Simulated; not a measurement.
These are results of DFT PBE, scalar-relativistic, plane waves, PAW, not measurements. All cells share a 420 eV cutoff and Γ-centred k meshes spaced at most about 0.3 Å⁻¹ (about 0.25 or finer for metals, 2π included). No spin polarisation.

Each guess is relaxed in cell and atoms at zero pressure, on a coarse mesh first where it starts far from rest and then on a converged one. The steps can't lower the symmetry of the start, but it can rise. Energies are static (0 K, no zero-point motion).

Two unrelaxed guesses for BiTe₅:

A.

```
Bi Te
1.0
     7.01477    0.00000    0.00000
     0.00000    7.01477    0.00000
     0.00000    0.00000    4.53509
Bi Te
1 5
Direct
  0.50000 0.50000 0.50000
  0.73912 0.00000 0.00000
  0.26088 0.00000 0.00000
  0.00000 0.73912 0.00000
  0.00000 0.26088 0.00000
  0.50000 0.50000 0.00000
```

B.

```
Bi Te
1.0
     6.70416    0.00000    0.00000
    -3.35208    5.80597    0.00000
     0.00000    0.00000    5.39958
Bi Te
1 5
Direct
  0.00000 0.00000 0.00000
  0.00000 0.50000 0.50000
  0.33333 0.66667 0.00000
  0.66667 0.33333 0.00000
  0.50000 0.00000 0.50000
  0.50000 0.50000 0.50000
```

Question: Which guess leads to the lower structure, and by how much?

Answer: A ends lower, by 25 meV/atom. A: P4/mmm at 37.2 Å³/atom → P4/mmm at 52.1 Å³/atom; B: P6/mmm at 35.0 Å³/atom → P6/mmm (CaCu5 type) at 32.1 Å³/atom. Counting Te atoms around Bi (those within 1.25 times the shortest such distance or 1.15 times the sum of covalent radii; a plus sign parts nearer from farther groups; the shortest distance is added where it is long for a bond), the end of A has Bi 2 and the end of B has Bi 6+12 from 3.6 Å. The end of A holds Te–Te units of three or more atoms (shortest 2.80 Å); in the end of B the shortest Te–Te distance is 3.11 Å, near bonding range too. End of A. Conventional cell: a = 7.285 Å, c = 5.894 Å. Around Bi lie 2 Te at 2.95 Å; Te on a site of symmetry m2m has 2 Te at 2.80 Å and 1 Te at 3.32 Å; around Te on a site of symmetry 4/mmm lie 2 Bi at 2.95 Å. End of B. Conventional cell: a = 6.219 Å, c = 5.752 Å. Around Bi lie 6 Te at 3.59 Å and 12 Te at 4.24 Å; Te on a site of symmetry mmm has 4 Te at 3.11 Å and 4 Te at 3.39 Å; Te on a site of symmetry -6m2 is surrounded by 9 Te at 3.39–3.59 Å and 3 Bi at 3.59 Å.

Ends held by symmetry can be saddle points. Neither end is the lowest form computed: that has space group P-62m (No. 189) and lies 0.31 eV/atom below the better end. Even the lowest of the cells shown lies +0.43 eV/atom against the elements. The k mesh leaves some 4 meV/atom of noise in the energy of each metallic cell. No dispersion correction is applied, so the spacing and binding between layers, chains or molecules are poorly described (P4/mmm), and this can change margins and order among such cells. These runs have no spin–orbit coupling, which can matter for Bi and Te. In P4/mmm, P6/mmm an odd number of electrons in the primitive cell allows no gap without spin; a larger cell or a magnetic state could open one. Some structure types and database cells were kept out of the candidates from the start, so a known form may be missing.
